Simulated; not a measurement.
A strain series on Li2O (antifluorite): epitaxial in the plane normal to [111]

Li2O built on the antifluorite prototype, relaxed with r2SCAN in a PAW code, then strained (epitaxial in the plane normal to [111]; changes of length per length, axes as in the cell below) with the atoms relaxed again within the symmetry that is left. The symmetry is Fm-3m (No. 225, cubic); a = 4.573 Å in the conventional setting, 7.97 Å³ an atom. O is surrounded by 8 Li at 1.98 Å; Li is surrounded by 4 O at 1.98 Å. (Simulation; spin polarisation is off.)

```yaml
crystal:
  lattice:
    - [0.00000, 2.28637, 2.28637]
    - [2.28637, 0.00000, 2.28637]
    - [2.28637, 2.28637, 0.00000]
  atoms:
    - { symbol: O, position: [0.00000, 0.00000, 0.00000] }
    - { symbol: Li, position: [0.25000, 0.25000, 0.25000] }
    - { symbol: Li, position: [0.75000, 0.75000, 0.75000] }
```

Gaps are the least over each mesh (PBE 10×10×10, r2SCAN 10×10×10, HSE06 6×6×6 when unstrained) and the special points, which keep their unstrained names; stress is the change from the unstrained cell, compression positive.

```csv
strain (%),free normal strain (%),"gap, PBE (eV)","gap, r2SCAN (eV)","gap, HSE06 (eV)","edges, HSE06","in-plane stress, r2SCAN (GPa)","energy rise, r2SCAN (meV/atom)"
0.0,0.00,5.050,5.767,6.654,Γ → X,0.00,0.0
+3.0,-1.46,4.895,5.602,6.496,Γ → X,-5.06,8.0
+3.93,-1.84,4.851,5.555,6.451,Γ → X,-6.39,13.4
```

Problem. Estimate the row for a strain of +4.15 %.

Solution.
```csv
strain (%),free normal strain (%),"gap, PBE (eV)","gap, r2SCAN (eV)","gap, HSE06 (eV)","edges, HSE06","in-plane stress, r2SCAN (GPa)","energy rise, r2SCAN (meV/atom)"
+4.15,-1.94,4.841,5.544,6.440,Γ → X,-6.68,14.8
```

The meshes of the hybrids are coarse, so their gaps aren't converged to the digits shown.

Wall-clock times with 3 atoms in the input: PBE single point (4 runs), 0.58 to 1.1 s each; r2SCAN single point (4 runs), 1.1 to 2.3 s each; HSE06 single point (4 runs), 9 to 34 s each. They ran on 2 to 4 threads (processor not recorded). The times give a sense of scale, and aren't a controlled comparison. The program was a development build.
